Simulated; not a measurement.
**EuSe (rocksalt): zero-pressure volume and bulk modulus with LDA**

The task here is to estimate one member of a computed series from the others.

Program: an electronic-structure code. Level of theory: DFT LDA with U = 6 eV on Eu 4f, scalar-relativistic, plane waves, PAW. These are calculated values, not measurements.

1 further run of the same task is left out (set aside as unsound or not needed).

## Starting point

It takes space group Fm-3m (No. 225, cubic). Conventional cell: a = 6.178 Å, b = 6.178 Å, c = 6.178 Å, α = 90.00°, β = 90.00°, γ = 90.00°. Eu (site symmetry m-3m) has 6 Se at 3.09 Å as nearest neighbours. Se (site symmetry m-3m) is surrounded by 6 Eu at 3.09 Å.

Structure file:

```cif
data_structure
_symmetry_space_group_name_H-M 'P 1'
_symmetry_Int_Tables_number 1
_cell_length_a 4.3685
_cell_length_b 4.3685
_cell_length_c 4.3685
_cell_angle_alpha 60.000
_cell_angle_beta 60.000
_cell_angle_gamma 60.000
_cell_volume 58.95
loop_
_atom_site_label
_atom_site_type_symbol
_atom_site_fract_x
_atom_site_fract_y
_atom_site_fract_z
_atom_site_occupancy
Eu1 Eu 0.50000 0.50000 0.50000 1
Se1 Se 0.00000 0.00000 0.00000 1
```

An earlier run on this cell at PBE+U (U_eff = 6 eV on Eu 4f) gave 1.06 GPa at 29.475 Å³/atom (6×6×6 mesh), mesh gap 0.75 eV, moments in the atoms' spheres Eu 6.89; Se -0.06 μB.

Set-up of the first run:

File input.yaml:

```yaml
crystal:
  lattice:
    - [0.0, 3.0890002107, 3.0890002107]
    - [3.0890002107, 0.0, 3.0890002107]
    - [3.0890002107, 3.0890002107, 0.0]
  atoms:
    - { symbol: Eu, position: [0.5, 0.5, 0.5], spin: 7.58 }
    - { symbol: Se, position: [0.0, 0.0, 0.0] }
basis:
  ecutwfc: 420
  ecutrho_ratio: 4
kpoints:
  mp_grid: { grid: [6, 6, 6] }
hamiltonian:
  xc: lda
  hubbard: { sites: [{ species: Eu, l: f, u_eff: 6.0 }] }
scf:
  occupations: { method: gaussian, width: 0.05 }
  lower_state_search: "off"
output:
  forces: true
  stress: true
  eigenvalues: true
  populations: true
  hubbard: { sites: [{ species: Eu, l: f }] }
magnetization:
  spin_polarized: true
checkpoint:
  read: start.run
  write: ck
  compress: false
  write_wavefunctions: false
  write_every: 100000
```

start.run holds the state of a PBE+U run on this cell.

Run with:

```bash
$ dft run input.yaml --threads 4 --pin off --max-ram 6144MiB --backend cpu --events-out ev --progress --plain --runs-dir out
```

Among the steps run: At the given cell; Stepping to 28.812 Å³/atom; Stepping to 27.357 Å³/atom; Volume × 0.98 of the new zero; Volume × 1.02 of the new zero; Volume × 0.96 of the new zero; Volume × 1.04 of the new zero.

One of the session's tables, all rows but one given; the rest of the session is left out.

It belongs to the step «Energy and pressure against volume». 

```
volume (Å³/atom)  energy (meV/atom)  pressure (GPa)
          26.262               7.75            2.30
          26.809               1.85            1.11
          27.357               0.00            0.00
          27.904                  ?               ?
          28.451               6.74           -1.91
```

Estimate the missing values for volume (Å³/atom) = 27.904.

Worked estimate for «energy (meV/atom)». A straight line through the neighbours (27.357, 0.00) and (28.451, 6.74) gives 0.00 + (6.74 − 0.00) × (27.904 − 27.357) / (28.451 − 27.357) = 3.37; a parabola fitted to 3 rows on both sides gives 1.63.

As computed: energy (meV/atom): 1.72; pressure (GPa): -1.01. In «energy (meV/atom)» the line misses by +1.65 and the parabola by -0.09.

Caveats from the session: Warnings in the runs' records: stability check not made.

Wall time of the runs with 2 atoms in the input, where recorded: PBE+U single point, 0.61 s; LDA+U single point (7 runs), 0.66 to 0.81 s each. They ran on 4 threads of AMD EPYC 9R45 (Zen 5). Each time covers all that its run computed. The hosts were shared, so the times are rough. The program was a development build.
